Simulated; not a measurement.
Theory: DFT PBE, scalar-relativistic, plane waves, PAW. All cells share a 420 eV cutoff and Γ-centred k meshes spaced at most about 0.3 Å⁻¹ (about 0.25 or finer for metals, 2π included). No spin polarisation.

All energies are static (0 K, no zero-point motion).

Question: Order these relaxed structures of Si₂B₃ by energy, lowest first, with the energy over the lowest of them.
1.

```cif
data_structure
_symmetry_space_group_name_H-M 'R-3m:H'
_symmetry_Int_Tables_number 166
_cell_length_a 2.9820
_cell_length_b 2.9820
_cell_length_c 17.8131
_cell_angle_alpha 90.000
_cell_angle_beta 90.000
_cell_angle_gamma 120.000
_cell_volume 137.18
loop_
_atom_site_label
_atom_site_type_symbol
_atom_site_symmetry_multiplicity
_atom_site_Wyckoff_symbol
_atom_site_fract_x
_atom_site_fract_y
_atom_site_fract_z
_atom_site_occupancy
Si1 Si 6 c 0.33333 0.66667 0.06774 1
B1 B 3 a 0.00000 0.00000 0.00000 1
B2 B 6 c 0.00000 0.00000 0.17481 1
```

2.

```cif
data_structure
_symmetry_space_group_name_H-M 'P1'
_symmetry_Int_Tables_number 1
_cell_length_a 3.1658
_cell_length_b 3.3242
_cell_length_c 5.6209
_cell_angle_alpha 97.680
_cell_angle_beta 92.114
_cell_angle_gamma 114.149
_cell_volume 53.22
loop_
_atom_site_label
_atom_site_type_symbol
_atom_site_symmetry_multiplicity
_atom_site_Wyckoff_symbol
_atom_site_fract_x
_atom_site_fract_y
_atom_site_fract_z
_atom_site_occupancy
Si1 Si 1 a 0.03328 0.14333 0.33209 1
Si2 Si 1 a 0.91788 0.76083 0.78816 1
B1 B 1 a 0.24490 0.41375 0.95031 1
B2 B 1 a 0.78343 0.51498 0.11842 1
B3 B 1 a 0.68952 0.50511 0.43602 1
```

3.

```cif
data_structure
_symmetry_space_group_name_H-M 'P321'
_symmetry_Int_Tables_number 150
_cell_length_a 3.4742
_cell_length_b 3.4742
_cell_length_c 4.9267
_cell_angle_alpha 90.000
_cell_angle_beta 90.000
_cell_angle_gamma 120.000
_cell_volume 51.50
loop_
_atom_site_label
_atom_site_type_symbol
_atom_site_symmetry_multiplicity
_atom_site_Wyckoff_symbol
_atom_site_fract_x
_atom_site_fract_y
_atom_site_fract_z
_atom_site_occupancy
Si1 Si 2 d 0.33333 0.66667 0.35855 1
B1 B 3 e 0.30577 0.30577 0.00000 1
```

4.

```cif
data_structure
_symmetry_space_group_name_H-M 'P-3m1'
_symmetry_Int_Tables_number 164
_cell_length_a 3.0708
_cell_length_b 3.0708
_cell_length_c 5.7861
_cell_angle_alpha 90.000
_cell_angle_beta 90.000
_cell_angle_gamma 120.000
_cell_volume 47.25
loop_
_atom_site_label
_atom_site_type_symbol
_atom_site_symmetry_multiplicity
_atom_site_Wyckoff_symbol
_atom_site_fract_x
_atom_site_fract_y
_atom_site_fract_z
_atom_site_occupancy
Si1 Si 2 d 0.66667 0.33333 0.81077 1
B1 B 1 a 0.00000 0.00000 0.00000 1
B2 B 2 d 0.33333 0.66667 0.52881 1
```

5.

```cif
data_structure
_symmetry_space_group_name_H-M 'P4/mbm'
_symmetry_Int_Tables_number 127
_cell_length_a 5.8471
_cell_length_b 5.8471
_cell_length_c 2.9998
_cell_angle_alpha 90.000
_cell_angle_beta 90.000
_cell_angle_gamma 90.000
_cell_volume 102.56
loop_
_atom_site_label
_atom_site_type_symbol
_atom_site_symmetry_multiplicity
_atom_site_Wyckoff_symbol
_atom_site_fract_x
_atom_site_fract_y
_atom_site_fract_z
_atom_site_occupancy
Si1 Si 4 g 0.28485 0.78485 0.00000 1
B1 B 2 a 0.00000 0.00000 0.00000 1
B2 B 4 h 0.09623 0.59623 0.50000 1
```

Answer: 4 (0 meV/atom), 2 (62 meV/atom), 1 (159 meV/atom), 3 (604 meV/atom), 5 (649 meV/atom). Forms: cell 4 P-3m1; cell 2 P1; cell 1 R-3m; cell 3 P321; cell 5 P4/mbm. Counting B atoms around Si (those within 1.25 times the shortest such distance or 1.15 times the sum of covalent radii; a plus sign parts nearer from farther groups): cell 4 has Si 4+3; cell 2 has Si 5; cell 1 has Si 3+6; cell 3 has Si 3; cell 5 has Si 4+4. Cell 4 holds B–B nets (shortest 1.80 Å); cell 2 holds B–B chains (shortest 1.80 Å); cell 1 holds B–B nets (shortest 1.75 Å); cell 3 holds Si–Si nets (shortest 2.44 Å) and B–B units of three or more atoms (shortest 1.84 Å); cell 5 holds B–B pairs (shortest 1.59 Å). Origin: cell 1, cell 3, cell 4 and cell 5, invented; cell 2, invented, then shaken at random and relaxed again. Even the lowest of the cells shown lies +0.31 eV/atom against the elements.

Cells relaxed within their symmetry can be saddle points. Some structure types and database cells were kept out of the candidates from the start, so a known form may be missing.
